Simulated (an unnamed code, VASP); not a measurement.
Two plane-wave programs on PtSe

```
Pt Se
1.0
     0.00000    2.50247    2.50247
     2.50247    0.00000    2.50247
     2.50247    2.50247    0.00000
Pt Se
1 1
Direct
  0.00000 0.00000 0.00000
  0.50000 0.50000 0.50000
```

Alike in both runs: task relaxation of cell and atoms; functional PBE; k mesh 11 × 11 × 11; occupations fermi-dirac, width 0.03 eV; no spin polarisation.

|  | VASP | unnamed code |
| --- | --- | --- |
| version | VASP 6.6.1 | unnamed code |
| potentials or method | VASP PAW PBE potentials, release 64 (Pt, Se) | PAW with the unnamed code's default frozen-core files, scalar-relativistic |
| plane-wave cutoff (eV) | 600 | 420 |
| valence electrons in the cell | 16 | 34 |

```tsv
	VASP	unnamed code	unnamed code less VASP
relaxed volume (Å³/atom)	18.48	18.48	+0.008
relaxed cell length with the largest relative difference (Å)	3.739	3.739	+0.0005
energy change over the relaxation (meV/atom)	-246	-246	+0.6
```

The two sets of potentials don't hold the same shells in valence.

Caveats: the volume moved by over 15 %. The runs have no spin-orbit coupling, so splittings on Pt are missing.
